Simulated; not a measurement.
**Charge transition levels of Sb started on a Si site next to a Si vacancy in α-quartz SiO2**

Supercell of 71 atoms (a = 9.902 Å, b = 9.902 Å, c = 10.886 Å, α = 90.00°, β = 90.00°, γ = 120.00°), the single k point (¼, ¼, ¼) without its symmetry partners, the program with PAW and plane waves, without spin–orbit coupling. Each charge state was relaxed with PBEsol; other functionals are single points on PBEsol atoms; where several starts ran, each row takes the lowest. The valence top and gap of the host come from its small cell on a dense mesh, with the band extrema sought between the mesh points, lined up by the mean potential. Energies hold the monopole and alignment terms (assumed dielectric constant 4.5) and put the Fermi level at the host's valence top.

HSE06 (host gap 7.67 eV):

```tsv
charge	energy less that of q = +1 (eV)	moment (μB)	nearest atoms to the placed atom or the middle of the vacant sites (Å)
+1	0.000	0 (no spin)	O 1.89, O 1.89, O 1.93, O 2.11
0	3.124	1.0 (absolute 3.2)	O 1.86, O 1.88, O 1.92, O 1.92
−1	4.429	0 (no spin)	O 1.92, O 1.95, O 1.95, O 2.00
−2	9.263	1.0	O 1.89, O 1.93, O 1.96, O 1.98
```

Task: Where do the HSE06 transition levels lie? A level (q/q′) is [E(q′) − E(q)]/(q − q′).

Result: Among the charges computed, from the valence top: (+1/−1) at 2.21 eV; (−1/−2) at 4.83 eV. The state 0 is never the lowest among those computed.

r²SCAN (host gap 6.49 eV):

| charge | energy less that of q = +1 (eV) | moment (μB) | nearest atoms to the placed atom or the middle of the vacant sites (Å) |
| --- | --- | --- | --- |
| +1 | 0.000 | 0 (no spin) | O 1.89, O 1.89, O 1.93, O 2.11 |
| 0 | 2.032 | 1.0 (absolute 3.2) | O 1.86, O 1.88, O 1.92, O 1.92 |
| −1 | 2.656 | 0 (no spin) | O 1.92, O 1.95, O 1.95, O 2.00 |
| −2 | 6.413 | 1.0 | O 1.89, O 1.93, O 1.96, O 1.98 |

Task: Where do the r²SCAN transition levels lie? A level (q/q′) is [E(q′) − E(q)]/(q − q′).

Result: Among the charges computed, from the valence top: (+1/−1) at 1.33 eV; (−1/−2) at 3.76 eV. The state 0 is never the lowest among those computed.

PBEsol (host gap 5.72 eV):

```tsv
charge	energy less that of q = +1 (eV)	moment (μB)	nearest atoms to the placed atom or the middle of the vacant sites (Å)
+1	0.000	0 (no spin)	O 1.89, O 1.89, O 1.93, O 2.11
0	2.615	3.0	O 1.86, O 1.89, O 1.92, O 1.92
−1	2.294	0 (no spin)	O 1.92, O 1.95, O 1.95, O 2.00
−2	5.987	1.0	O 1.89, O 1.93, O 1.96, O 1.98
```

Task: Where do the PBEsol transition levels lie? A level (q/q′) is [E(q′) − E(q)]/(q − q′).

Result: Among the charges computed, from the valence top: (+1/−1) at 1.15 eV; (−1/−2) at 3.69 eV. The state 0 is never the lowest among those computed.

Task: By HSE06 the formation energies against the elements at the valence top are 17.91 eV (q = +1), 21.03 eV (q = 0), 22.34 eV (q = −1), 27.16 eV (q = −2). Which of these states is stable with the Fermi level 1.92 eV above the valence top?

Result: E(q) + q·E_F gives 19.83 eV (q = +1), 21.03 eV (q = 0), 20.42 eV (q = −1), 23.32 eV (q = −2), so q = +1 (charges beyond the list could lie lower).

Each state relaxed from few starts and may have missed a lower structure; the structure can change with the charge, also beyond the atoms listed.

The alignment term reaches 0.63 eV here, and the levels are uncertain by a good part of that.

All three functionals give negative-U ordering: the neutral state is skipped, and two electrons enter together at a (+1/−1) level in the lower part of the gap, while (−1/−2) lies somewhat above the middle. Formal electron counting suggests why. With Sb(V) on the Si site, the vacancy's oxygen neighbours would be fully reduced only at −3, so the computed states probably differ in the number of oxygen holes rather than in the oxidation state of Sb. The neutral moments, 3.0 μB in PBEsol and 1.0 μB with an absolute 3.2 μB in HSE06, fit three unpaired holes coupled differently. Pairing holes in peroxy-type O–O bonds, with accompanying relaxation, could then favour +1 and −1 over the neutral state, though the listed Sb–O distances cannot confirm such bonds. The higher HSE06 levels probably reflect, in part, a lower oxygen 2p valence top. Since spin pairing was imposed at +1 and −1, an open-shell solution there could shift the levels, but would only strengthen the negative-U ordering for the structures found.

Wall times, where recorded: PBEsol single point (5 runs, 2 to 72 atoms), 2.1 to 27 s each on 7 to 8 threads, plus one NVIDIA GB300 GPU for 3 of the runs; r2SCAN single point (9 runs, 2 to 72 atoms), 2.2 to 37 s each on 2 to 8 threads, plus one NVIDIA GB200 or GB300 or H100 GPU for 6 of the runs; HSE06 single point (9 runs, 2 to 72 atoms), 3.9 s to 23 min each on 2 to 8 threads, plus one NVIDIA GB200 or GB300 or H100 GPU for 6 of the runs; PBEsol relaxation (4 runs, 71 atoms), 18 s to 2.9 min each on one NVIDIA GB300 or H100 GPU, with 2 to 8 threads. They ran on 2 to 8 threads of AMD EPYC 7R13 or Arm Neoverse V2 (where recorded), plus one NVIDIA GB200 or GB300 or H100 GPU for 19 of the runs. Each time covers all that its run computed. Some machines were shared, so the times are rough. The program was a development build.
